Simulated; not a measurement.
Hf3N4 under strain — ¹⁷⁹Hf nuclear quadrupole resonance

Cell: a structure deposited in the COD, relaxed with PBE at fixed cell and then changed (z stretched by 2 %, ions relaxed).

```yaml
crystal:
  lattice:
    - [-3.35050, 3.35050, 3.41751]
    - [3.35050, -3.35050, 3.41751]
    - [3.35050, 3.35050, -3.41751]
  atoms:
    - { symbol: Hf, position: [0.25000, 0.62842, 0.37842] }
    - { symbol: Hf, position: [0.37158, 0.25000, 0.62158] }
    - { symbol: Hf, position: [0.75000, 0.87158, 0.12158] }
    - { symbol: Hf, position: [0.12842, 0.75000, 0.87842] }
    - { symbol: Hf, position: [0.62500, 0.37500, 0.25000] }
    - { symbol: Hf, position: [0.87500, 0.12500, 0.75000] }
    - { symbol: N, position: [0.13107, 0.13199, 0.13223] }
    - { symbol: N, position: [0.86801, 0.50024, 0.99908] }
    - { symbol: N, position: [0.49976, 0.99884, 0.36777] }
    - { symbol: N, position: [0.00116, 0.86893, 0.50092] }
    - { symbol: N, position: [0.36893, 0.50116, 0.00092] }
    - { symbol: N, position: [0.63199, 0.63107, 0.63223] }
    - { symbol: N, position: [0.00024, 0.36801, 0.49908] }
    - { symbol: N, position: [0.49884, 0.99976, 0.86777] }
```

Sites (sets of like atoms) are named by element and the number of their first atom in this list.

Computed with an electronic-structure code: DFT, PBE, plane waves and PAW, scalar-relativistic, 420 eV cutoff, Γ-centred 6×6×6 k-points, Fermi–Dirac smearing 0.02 eV.

¹⁷⁹Hf: I = 9/2, Q = 3793 mb (year-2017 value). Static lattice, zero field.

Question: At which frequencies do the ¹⁷⁹Hf NQR lines lie?

Answer: For I = 9/2 and η = 0 the lines are |C_Q|/24 times 1, 2, 3 and 4; η shifts the lowest up most. At large η the states mix, and weaker lines appear at sums of the main ones; lines under 5 % of the strongest are left out.

```json
{"site": "Hf1", "atoms": "1, 2, 3, 4", "V_zz (10²¹ V/m²)": "26.6", "C_Q (MHz)": "2443", "η": "0.28", "line frequencies (MHz)": "157.7, 191.2, 300.6, 348.9, 404.6"}
{"site": "Hf5", "atoms": "5, 6", "V_zz (10²¹ V/m²)": "33.3", "C_Q (MHz)": "3050", "η": "0.00", "line frequencies (MHz)": "127.1, 254.2, 381.3, 508.4"}
```

Question: And for ¹⁷⁷Hf (I = 7/2, Q = 3365 mb) on Hf5?

Answer: C_Q scales with Q to 2706 MHz, with lines at 193.3, 386.6, 579.9 MHz.

An axis of threefold or higher order runs through Hf5, so V_zz lies along it and η is zero.

Without spin–orbit coupling the gradients at and beside Hf can be off by some per cent, at some sites by more.

Run time: the run behind this (14 atoms in its input) took 72 s (wall time) on 4 threads of Arm Neoverse V1, with a peak memory of 1.1 GiB. The command was `dft run input.yaml --threads 4 --pin off --max-ram 8192MiB --backend cpu --events-out ev --progress --plain --runs-dir out`. The host was shared with other jobs. The program was a development build.
